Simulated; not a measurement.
## Orderings of ZnCdS₂ on the wurtzite lattice

All numbers below come from an electronic-structure code, DFT PBE, scalar-relativistic, plane waves, PAW. All cells share a 420 eV cutoff and Γ-centred k meshes spaced about 0.3 Å⁻¹ or finer (0.25 for metals, 2π included). No spin polarisation.

Temperature and zero-point effects are left out. Each row is a relaxed arrangement of Zn and Cd on shared sites of the wurtzite type. The column n gives the unlike atoms among the 12 nearest shared sites, averaged over those sites; energies count from the lowest row.

| row | space group | source | atoms | n (of 12) | V (Å³/atom) | gap on mesh (eV) | ΔE (meV/atom) |
| --- | --- | --- | --- | --- | --- | --- | --- |
| 1 | P3m1 (No. 156) | invented | 4 | 6.00 | 23.01 | 1.32 | ? |
| 2 | Pna2_1 (No. 33) | invented | 16 | 8.00 | 22.91 | 1.49 | 0.0 |
| 3 | Pmc2_1 (No. 26) | invented | 8 | 8.00 | 22.94 | 1.43 | 6.0 |

The cell of row 1:

```cif
data_structure
_symmetry_space_group_name_H-M 'P3m1'
_symmetry_Int_Tables_number 156
_cell_length_a 4.0051
_cell_length_b 4.0051
_cell_length_c 6.6252
_cell_angle_alpha 90.000
_cell_angle_beta 90.000
_cell_angle_gamma 120.000
_cell_volume 92.04
loop_
_atom_site_label
_atom_site_type_symbol
_atom_site_symmetry_multiplicity
_atom_site_Wyckoff_symbol
_atom_site_fract_x
_atom_site_fract_y
_atom_site_fract_z
_atom_site_occupancy
Zn1 Zn 1 b 0.33333 0.66667 0.99936 1
Cd1 Cd 1 c 0.66667 0.33333 0.50518 1
S1 S 1 c 0.66667 0.33333 0.89114 1
S2 S 1 b 0.33333 0.66667 0.35431 1
```

Question: Estimate the missing energy, and say where the row ranks.

Answer: 26.2 meV/atom, above row 3, the highest. It has the fewest unlike neighbours and lies highest, so they lower the energy here. Rows 2 and 3 share n and still differ by 6.0 meV/atom, so farther pairs, strain or a change of electronic state count too. Row 1: Around Zn lie 4 S at 2.35–2.42 Å; Cd is surrounded by 4 S at 2.52–2.56 Å; around S on its first site lie 3 Zn at 2.42 Å and 1 Cd at 2.56 Å; S on its second site is surrounded by 1 Zn at 2.35 Å and 3 Cd at 2.52 Å.

Kohn–Sham gaps at this level usually fall short of measured ones. Only small cells were tried; in real samples the shared sites are often disordered. Some structure types and database cells were kept out of the candidates from the start, so a known form may be missing.

Timing: 12 of the runs behind this (PBE cell relaxation; inputs of 4 to 16 atoms) needed 17 s to 6.7 min of wall time each (median 2.2 min), on 1 to 4 threads of AMD EPYC 7571. Launch command of the longest: `dft run input.yaml --threads 1 --pin off --max-ram 2560MiB --backend cpu --events-out ev --progress --plain --runs-dir out`. The hosts were shared, so the times are rough. The program was a development build.
